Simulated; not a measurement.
**PtS-type AcN**

The computed numbers are results of PBEsol, scalar-relativistic (no spin polarisation) in a plane-wave PAW code at 600 eV, 8×8×6 k-mesh, Gaussian smearing of 0.05 eV; PAW files: the program's generated set soft_2.

```
Ac N
1.0
     3.81703    0.00000    0.00000
     0.00000    3.81703    0.00000
     0.00000    0.00000    6.62780
Ac N
2 2
Direct
  0.00000 0.50000 0.00000
  0.50000 0.00000 0.50000
  0.00000 0.00000 0.25000
  0.00000 0.00000 0.75000
```

The start was a prototype's sites filled with these elements, not a measured cell.

Task: Which orbitals carry the states at the Fermi level, and how many states are there?

Result: Within 0.1 eV of it: N 2p 58 %, Ac 6d 22 %, Ac 5f 9 % (shares among the projected shells). The Fermi level sits on a steep edge: the density of states is 4.2, 3.5 and 3.0 states/eV per cell at −0.1, 0 and +0.1 eV.

Density of states (tetrahedra, averaged over 0.3 eV; states/eV per cell of 4 atoms; energy in eV from the Fermi level):

| E (eV) | DOS |
| --- | --- |
| -3.40 | 0.02 |
| -3.10 | 0.18 |
| -2.80 | 1.09 |
| -2.50 | 3.77 |
| -2.20 | 4.52 |
| -1.90 | 4.78 |
| -1.60 | 4.57 |
| -1.30 | 3.71 |
| -1.00 | 2.84 |
| -0.70 | 5.21 |
| -0.40 | 5.34 |
| -0.10 | 4.43 |
| 0.20 | 2.37 |
| 0.50 | 1.31 |
| 0.80 | 1.16 |
| 1.10 | 1.37 |
| 1.40 | 1.35 |
| 1.70 | 0.66 |
| 2.00 | 1.21 |
| 2.30 | 1.46 |
| 2.60 | 1.44 |
| 2.90 | 4.64 |
| 3.20 | 5.37 |
| 3.50 | 2.69 |
| 3.80 | 1.49 |
| 4.10 | 2.57 |
| 4.40 | 2.78 |
| 4.70 | 2.76 |
| 5.00 | 2.25 |

Formal charges Ac³⁺, N³⁻ balance and leave closed shells on every ion, yet the run finds no gap: the anions' valence bands overlap the cations' empty bands by 0.8 eV on the mesh. Semilocal functionals make gaps too small, by up to about 1 eV in such compounds, so the real crystal may have a narrow gap or be a semimetal.

For elements this heavy, spin–orbit coupling would shift levels and gaps; it isn't included here.

The PBEsol single point behind this (4 atoms in its input) needed 23 s on 4 threads (processor not recorded). Command: `dft run input.yaml --threads 4 --pin off --max-ram 4096MiB --backend cpu --events-out ev --progress --plain --runs-dir out`. The program was a development build.
